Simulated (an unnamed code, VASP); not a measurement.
## CsH in VASP and in the unnamed code

Contents of INCAR:

```
SYSTEM = CsH
ALGO = Fast
EDIFF = 1E-6
ENCUT = 520
GGA = PE
ISIF = 2
ISMEAR = -1
LASPH = .TRUE.
LCHARG = .TRUE.
LELF = .TRUE.
LREAL = .FALSE.
LVHAR = .TRUE.
LWAVE = .FALSE.
NBANDS = 12
NELM = 100
PREC = Accurate
SIGMA = 0.02
```

Contents of KPOINTS:

```
k-points
0
G
  6 6 6
  0 0 0
```

Contents of POSCAR:

```
CsH
1.0
    3.8130899022      0.0072448708      0.0000000000
    0.0072448708      3.8130899022      0.0000000000
    0.0000000000      0.0000000000      3.8130899022
Cs H
1 1
Direct
    0.0000000000      0.0000000000      0.0000000000
    0.5000000000      0.5000000000      0.5000000000
```

Input for the unnamed code:

```yaml
crystal:
  lattice:
    - [3.8130899022, 0.0072448708, 0.0]
    - [0.0072448708, 3.8130899022, 0.0]
    - [0.0, 0.0, 3.8130899022]
  atoms:
    - { symbol: Cs, position: [0.0, 0.0, 0.0] }
    - { symbol: H, position: [0.5, 0.5, 0.5] }
kpoints:
  mp_grid: { grid: [6, 6, 6] }
  band_path:
    path: [[0.0, 0.0, 0.0], [0.0, 0.5, 0.0], [0.5, 0.5, 0.0], [0.5, 0.5, 0.5]]
    npoints: 1
hamiltonian:
  xc: pbe
scf:
  occupations: { method: fermi_dirac, width: 0.02 }
  n_extra_bands: 4
output:
  forces: true
  stress: true
  eigenvalues: true
```

Change from the starting cell: shear_xy strain +0.4%.

Alike in both runs: task single point; functional PBE; k mesh 6 × 6 × 6; occupations fermi-dirac, width 0.02 eV; no spin polarisation.

|  | VASP | unnamed code |
| --- | --- | --- |
| version | VASP 6.6.1 | unnamed code |
| potentials or method | VASP PAW PBE potentials, release 64 (Cs_sv, H) | plane waves, PAW |
| plane-wave cutoff (eV) | 520 | 420 |
| valence electrons in the cell | 10 | 10 |

VASP gave:

| Property | Result |
| --- | --- |
| gap on the k mesh at the Fermi level (eV) | 2.64 |
| pressure (GPa) | 0.5 |

What did the unnamed code give for the same quantities?

gap on the k mesh at the Fermi level (eV): 2.68; pressure (GPa): 0.4.

The functional is the same, so the differences come from potentials, cutoffs and numerics.

Caveats: spin-orbit coupling is left out, which moves the levels of the heavy elements. A k mesh can miss the band edges.

Cost of the runs:

- unnamed code: 2.4 s of wall time on 4 threads (processor not recorded), started by `dft run input.yaml --threads 4 --pin off --max-ram 3686MiB --backend cpu --events-out ev --progress --plain --runs-dir out`.

Each run was timed once on a shared host, so it is rough. A time includes anything else that the run computed. The unnamed code was a development build.
